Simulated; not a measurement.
# Is this AlTlSe₂ structure a true minimum?

The cell was found from a proposed guess, not taken from experiment.

Level of theory: DFT PBE, scalar-relativistic, plane waves, PAW. Settings: cutoff 420 eV, Γ-centred mesh 6×6×6 on the computed 8-atom cell, Gaussian smearing of 0.02 eV; no spin polarisation.

The cell below (8 atoms, space group C2/c (No. 15)) is relaxed within its symmetry.

```
CELL_PARAMETERS angstrom
5.18129 -4.58512 -0.10341
5.18129 4.58512 -0.10341
-3.52283 0.00000 5.16516
ATOMIC_POSITIONS crystal
Al 0.99450 0.00550 0.75000
Al 0.00550 0.99450 0.25000
Tl 0.58930 0.41070 0.25000
Tl 0.41070 0.58930 0.75000
Se 0.29814 0.01345 0.65566
Se 0.98655 0.70186 0.84434
Se 0.01345 0.29814 0.15566
Se 0.70186 0.98655 0.34434
```

For the test it was strained at random (σ = 1.5 % a component), the atoms were moved at random (σ = 0.15 Å), and all was relaxed again on a coarse 4×2×2 mesh (in the run’s order of axes) with 0.10 eV smearing, with no symmetry imposed.

These runs have no spin–orbit coupling, which can matter for Tl.

Question: Is the structure stable against such a distortion?

Answer: It returns, within 2 meV/atom of the unmoved cell on that mesh and with the same symmetry when read at 0.1 Å (P-1 at 0.01 Å, so small strains and shifts remain). So it is stable against the distortions that fit this cell and that this random move excites. Modes that don't fit the cell aren't tested.

Wall times with 8 atoms in the input, where recorded: PBE single point, 6.5 s on one thread; PBE cell relaxation (2 runs), 76 to 91 s each on 1 to 4 threads. They ran on AMD EPYC 7R43 (Zen 3). Launch command of the longest: `dft run input.yaml --threads 4 --pin off --max-ram 10240MiB --backend cpu --events-out ev --progress --plain --runs-dir out`. Each time covers all that its run computed. The hosts were shared, and the program was a development build.
